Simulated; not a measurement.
A run on a MoS₂ bilayer, stacking AA left the output below. The geometry is the r2SCAN+rVV10 minimum.

The cell given to it:
```
CELL_PARAMETERS angstrom
3.17151 0.00000 0.00000
-1.58576 2.74661 0.00000
0.00000 0.00000 43.38004
ATOMIC_POSITIONS crystal
Mo 0.33333 0.66667 0.24403
S 0.66667 0.33333 0.27990
S 0.66667 0.33333 0.20816
Mo 0.33333 0.66667 0.40143
S 0.66667 0.33333 0.43729
S 0.66667 0.33333 0.36556
```
Periodic in the plane only; c spans the vacuum.

Output, abridged:
```
scf.n_extra_bands = 5 over 26 filled bands (N_el = 52.0): the run solves 31 bands
Functional definition: HSE06
Crystal: 6 atoms, lattice volume = 377.880 Å³
Basis set: ecut = 420 eV, 7381 PW (Γ)
Bands: 31, of which v1, the nominal top of the filled ones, is band 26 counted from 1 (25 counted from 0)
Symmetry: 12 space group operations
Space group: P-6m2 (ITA 187)
k-points: 7 of 36 (time reversal used)
[warm-up without exact exchange]
SCF 1 stopped early in 6 iterations: F = -13525.599334 eV  dr2 = 3.32e-5
[exact exchange on]
Exchange kernel: α = 0.2500, screened, ω = 0.2079 Å⁻¹, Wigner–Seitz truncation, v(0) = 1044.4027 eV·Å³, q-mesh 6×6×1
preconditioner: auto → none  [insulator: Δε(μ)=2.020 eV  ℏωp=11.5 eV]
SCF 2 stopped early in 9 iterations: F = -13531.630720 eV  dr2 = 6.66e-6
hybrid outer 1: dexx = +2.251e-2 eV, tail = 3.64e-5 eV
SCF 3 converged in 8 iterations: F = -13531.630743 eV  dr2 = 4.20e-10
hybrid outer 2: dexx = +8.517e-6 eV, tail = 2.11e-8 eV, Δε = 2.42e-3 eV, ΔF = 2.47e-3 eV/Å
Free energy (F): -13531.630744 eV
Fermi energy:    -6.171836 eV
--- Forces (eV/Å), atoms counted from 1 ---
  atom   1  Mo      0.00000      0.00000    -0.01328
  atom   2  S       0.00000      0.00000    -0.37968
  atom   3  S       0.00000      0.00000      0.30696
  atom   4  Mo      0.00000      0.00000      0.01328
  atom   5  S       0.00000      0.00000    -0.30696
  atom   6  S       0.00000      0.00000      0.37968
--- 2D stress c σ (N/m, compression-positive) ---
       -3.583417       0.000000       0.000000
        0.000000      -3.583417       0.000000
        0.000000       0.000000       0.000000
  P = ½ c Tr σ = -3.5834 N/m
--- Band table (eV; the first three rows and the last of 7) ---
  k-point 0: bands = […, -8.0972, -8.0972, -8.0908, -8.0908, -6.5848, -6.1718, -2.8583, -2.8583, -2.8348, -2.8348, …]
  k-point 1: bands = […, -8.7248, -8.7172, -7.8835, -7.5368, -6.8508, -6.6191, -3.5039, -3.2663, -3.0689, -3.0494, …]
  k-point 2: bands = […, -8.5018, -8.1551, -8.0275, -8.0128, -7.5723, -7.4654, -3.5056, -3.4966, -3.4832, -3.2399, …]
  k-point 6: bands = […, -9.7271, -9.6570, -9.0828, -8.7775, -6.4028, -6.3752, -4.2205, -4.2176, -2.6216, -2.3808, …]
```

The file bands.tsv (bands near the Fermi energy, numbered from 0, rounded):
```tsv
# k_distance	band_21	band_22	band_23	band_24	band_25	band_26	band_27	band_28	band_29
# fermi_ev = -6.171836
# [0, 0, 0] at k_distance = 0.000000
# [0.5, 0, 0] at k_distance = 1.143807
# [0.3333333333, 0.3333333333, 0] at k_distance = 1.804184
# levels_relative_to = fermi_ev
0.000	-1.925	-1.919	-1.919	-0.413	0.000	3.313	3.313	3.337	3.337
1.144	-2.280	-1.412	-1.387	-1.076	-0.918	2.717	2.724	3.246	3.320
1.804	-3.485	-2.911	-2.606	-0.231	-0.203	1.951	1.954	3.550	3.791
```
In order the rows are Γ, M, K.

Problem. Which of these blocks stood in the input: relax, gw, phonons, dielectric, magnetization (spin_orbit)?

Solution. None of them. A single point prints forces and stress when the output block asks for them.

Problem. Which k mesh was typed?

Solution. 6×6×1, Γ-centred.

Problem. How were the bands filled?

Solution. Fixed occupations.

Command: `dft run input.yaml --threads 4 --pin off --max-ram 7372MiB --backend cpu --events-out ev --progress --plain --runs-dir out`. It took 110 s on 4 threads of Arm Neoverse V2 (shared host), load about 0.5 per core; peak host memory 4.9 GiB.

All values are calculated for a non-magnetic cell, which may be hypothetical.

The runs are scalar-relativistic, without spin-orbit coupling.
